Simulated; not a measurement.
**Mg$_{2}$ZnTe$_{3}$ (P6_3mc) at 2 levels of theory**

One geometry, relaxed with PBE; plane waves with PAW potentials, scalar-relativistic. No spin polarisation. Gaps are the least over mesh and band path; pressure is positive in compression.

```
CELL_PARAMETERS angstrom
4.51649 0.00000 0.00000
-2.25824 3.91139 0.00000
0.00000 0.00000 22.30667
ATOMIC_POSITIONS crystal
Mg 0.33333 0.66667 0.33744
Mg 0.33333 0.66667 0.66637
Mg 0.66667 0.33333 0.16637
Mg 0.66667 0.33333 0.83744
Zn 0.33333 0.66667 0.00190
Zn 0.66667 0.33333 0.50190
Te 0.33333 0.66667 0.12223
Te 0.33333 0.66667 0.46433
Te 0.33333 0.66667 0.79273
Te 0.66667 0.33333 0.29273
Te 0.66667 0.33333 0.62223
Te 0.66667 0.33333 0.96433
```

```csv
level,cutoff (eV),k mesh,gap (eV),pressure (GPa)
PBE,420,6×6×2,1.41,0.0
```

Q: What comes out on the same cell with PBEsol?

A:
```csv
level,cutoff (eV),k mesh,gap (eV),pressure (GPa)
PBEsol,420,6×6×2,1.32,-1.5
```

Spin-orbit coupling matters for the bands of heavy elements and is left out.

The structure comes from a generated guess; another structure or a mixture of phases may lie lower.

Wall times with 12 atoms in the input, where recorded: PBE cell relaxation, 3.7 min; PBE single point, 7.1 min; PBEsol single point, 7.5 min. They ran on one thread of Intel Xeon Platinum 8259CL (Skylake/Cascade Lake). Each time covers all that its run computed. The hosts were shared, and the program was a development build.
